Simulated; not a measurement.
Level of theory: DFT PBE, scalar-relativistic, plane waves, PAW. All cells share a 420 eV cutoff and Γ-centred k meshes spaced at most about 0.3 Å⁻¹ (about 0.25 or finer for metals, 2π included). Spin is collinear.

Temperature and zero-point effects are left out.

Two relaxed structures of MnAlC4N4:

1. (parallel moments up to 2.1 μB)

Space group Cmmm (No. 65). a = 7.155 Å, b = 7.958 Å, c = 7.163 Å, α = 90.00°, β = 90.00°, γ = 90.00°
```
atom  site  symmetry       x       y       z
  Al    2a       mmm  0.0000  0.0000  0.0000
  Mn    2c       mmm  0.5000  0.0000  0.5000
   C    8o       .m.  0.1968  0.0000  0.8034
   N    8o       .m.  0.3127  0.0000  0.6872
```

2. (parallel moments up to 2.3 μB)

Space group P4/mmm (No. 123). a = 7.187 Å, b = 7.187 Å, c = 3.365 Å, α = 90.00°, β = 90.00°, γ = 90.00°
| atom | site | symmetry | x | y | z |
| --- | --- | --- | --- | --- | --- |
| Al | 1a | 4/mmm | 0.0000 | 0.0000 | 0.0000 |
| Mn | 1c | 4/mmm | 0.5000 | 0.5000 | 0.0000 |
| C | 4j | m.2m | 0.1970 | 0.8030 | 0.0000 |
| N | 4j | m.2m | 0.3121 | 0.6879 | 0.0000 |

Question: Which would you expect to be lower, and how large is the difference?

Answer: Cell 2 is lower, by 28 meV/atom. Cell 1 has space group Cmmm (No. 65), 20.4 Å³/atom and no gap on its mesh; cell 2 has space group P4/mmm (No. 123), 17.4 Å³/atom and no gap. Even the lower one lies +0.32 eV/atom against the reference forms of the elements (uncorrected), so neither is stable at this level. In cell 1, Al has 4 C at 1.99 Å; Mn is surrounded by 4 N at 1.90 Å; around C lie 1 N at 1.17 Å and 1 Al at 1.99 Å; around N lie 1 C at 1.17 Å and 1 Mn at 1.90 Å. In cell 2, Al has 4 C at 2.00 Å; around Mn lie 4 N at 1.91 Å; C has 1 N at 1.17 Å and 1 Al at 2.00 Å; around N lie 1 C at 1.17 Å and 1 Mn at 1.91 Å. Both come from invented guesses. The lowest form computed isn't among them: it has space group P-43m (No. 215), 19.2 Å³/atom and lies 193 meV/atom below the best shown.

For metals, differences of a few meV/atom aren't resolved. Weakly bound directions are ill-defined at this level, which has no dispersion term (Cmmm), and this can change margins and order among such cells. In such compounds of Mn a zero gap at this level may well be an artefact, since no Hubbard U is applied. The magnetic state reached may not be the lowest. Cells relaxed within their symmetry can be saddle points. Some types were kept out of the candidates beforehand, so the set may lack a known form.
